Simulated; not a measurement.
# H started at a second open point in rocksalt MgO, 65 atoms, charge +1

All numbers come from an electronic-structure code (PAW, plane waves, no spin–orbit coupling) at the single k point (¼, ¼, ¼) without its symmetry partners. The atoms were relaxed with PBEsol in a fixed cell; other functionals are single points on those atoms unless said otherwise. The valence top and gap of the host come from its small cell on a dense mesh, with the band extrema sought between the mesh points, lined up by the mean potential, PBEsol gap 4.62 eV, HSE06 gap 6.46 eV. The charge correction uses an assumed dielectric constant of 9.8.

Cell: a = 8.429 Å, b = 8.429 Å, c = 8.429 Å, α = 90.00°, β = 90.00°, γ = 90.00°.

Nearest atoms after relaxation, from the placed atom (for vacancies from the middle of the vacant sites): O at 0.99 Å, Mg at 1.93 Å, Mg at 1.93 Å, Mg at 1.93 Å, O at 2.17 Å, O at 2.18 Å, O at 2.18 Å, Mg at 2.63 Å.

Chemical potentials μ are those of reference phases of the elements at zero temperature by the same functional (the usual solids, diamond for C, grey Sn, and the molecules H2, N2, O2, F2, Cl2, Br2 and S8).

| functional | E(defect) − E(host) − Σ nμ + q·E_VBM (eV) | monopole (eV) | alignment (eV) | formation energy at E_F = VBM (eV) | moment (μB) | wall time, shared host |
| --- | --- | --- | --- | --- | --- | --- |
| PBEsol | -0.77 | 0.25 | 0.01 | -0.51 | 0 (no spin) | 19 s on NVIDIA H100 (relaxation) |

(1) Estimate the formation energy and moment that HSE06 gives on these atoms.

(2) How does the monopole term follow by hand for this cubic cell?

HSE06 one-electron levels near the gap (the ten most localised at most), from the host's valence top, not corrected for the charge's images:

```csv
level (eV),spin,filling,atoms sharing it,element of the atom with most weight
-0.11,both,2.00,33.2,spread
-0.09,both,2.00,33.9,spread
```

All elements are taken at their own reference at once; growth conditions shift these energies, within the limits that competing phases set.

One k point and a cell of this size can leave errors of several tenths of an eV in such numbers.

Answers

(1) -1.43 eV at E_F = VBM (-1.69 eV before the monopole term 0.25 eV and the alignment 0.01 eV), moment 0 (no spin).

(2) q²·α·e²/(4πε₀)/(2εL) with the Madelung constant α = 2.837 and e²/4πε₀ = 14.40 eV·Å: 1 × 2.837 × 14.40 / (2 × 9.8 × 8.429) = 0.25 eV.
